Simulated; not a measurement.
All numbers below come from DFT PBE, scalar-relativistic, plane waves, PAW. All cells share a 420 eV cutoff and Γ-centred k meshes spaced at most about 0.3 Å⁻¹ (about 0.25 or finer for metals, 2π included). No spin polarisation.

Each guess is relaxed in cell and atoms at zero pressure, on a coarse mesh first where it starts far from rest and then on a converged one. The steps can't lower the symmetry of the start, but it can rise. Energies are static (0 K, no zero-point motion).

Two unrelaxed guesses for LaAl4Cl3:

A.

```
La Al Cl
1.0
    -3.59172    3.59172    3.59172
     3.59172   -3.59172    3.59172
     3.59172    3.59172   -3.59172
La Al Cl
1 4 3
Direct
  0.00000 0.00000 0.00000
  0.38040 0.38040 0.38040
  0.61960 0.00000 0.00000
  0.00000 0.00000 0.61960
  0.00000 0.61960 0.00000
  0.00000 0.50000 0.50000
  0.50000 0.00000 0.50000
  0.50000 0.50000 0.00000
```

B.

```
La Al Cl
1.0
     4.82368    0.00000    0.00000
    -2.41184    4.17743    0.00000
     0.00000    0.00000   10.56511
La Al Cl
1 4 3
Direct
  0.00000 0.00000 0.50000
  0.33333 0.66667 0.00000
  0.66667 0.33333 0.00000
  0.33333 0.66667 0.50000
  0.66667 0.33333 0.50000
  0.00000 0.00000 0.00000
  0.00000 0.00000 0.23333
  0.00000 0.00000 0.76667
```

Question: Where do they end, and which end is lower?

Answer: A ends lower, by 40 meV/atom. A: I-43m at 23.2 Å³/atom → Im-3m at 24.3 Å³/atom; B: P6/mmm at 26.6 Å³/atom → P6/mmm at 39.5 Å³/atom. Counting Cl atoms around Al and La (those within 1.25 times the shortest such distance or 1.15 times the sum of covalent radii; the shortest distance is added where it is long for a bond; a slash parts the counts of unlike sites), the end of A has La 6 from 3.7 Å, Al 6 from 3.2 Å and the end of B has La 2, Al 3 from 3.1 Å/6 from 4.1 Å. End of A. Conventional cell: a = 7.303 Å. La is surrounded by 8 Al at 3.16 Å and 6 Cl at 3.65 Å; Al has 2 La at 3.16 Å, 6 Cl at 3.16 Å and 6 Al at 3.65 Å; Cl is surrounded by 8 Al at 3.16 Å, 2 La at 3.65 Å and 4 Cl at 3.65 Å. End of B. Conventional cell: a = 5.333 Å, c = 12.826 Å. La has 2 Cl at 2.66 Å and 6 Al at 3.08 Å; Al on its first site has 3 Al at 3.08 Å and 3 Cl at 3.08 Å; Cl on a site of symmetry 6/mmm is surrounded by 6 Al at 3.08 Å and 2 Cl at 3.75 Å; 2 more sites not described.

Ends held by symmetry can be saddle points. No dispersion correction is applied, so the spacing and binding between layers, chains or molecules are poorly described (P6/mmm), and this can change margins and order among such cells.
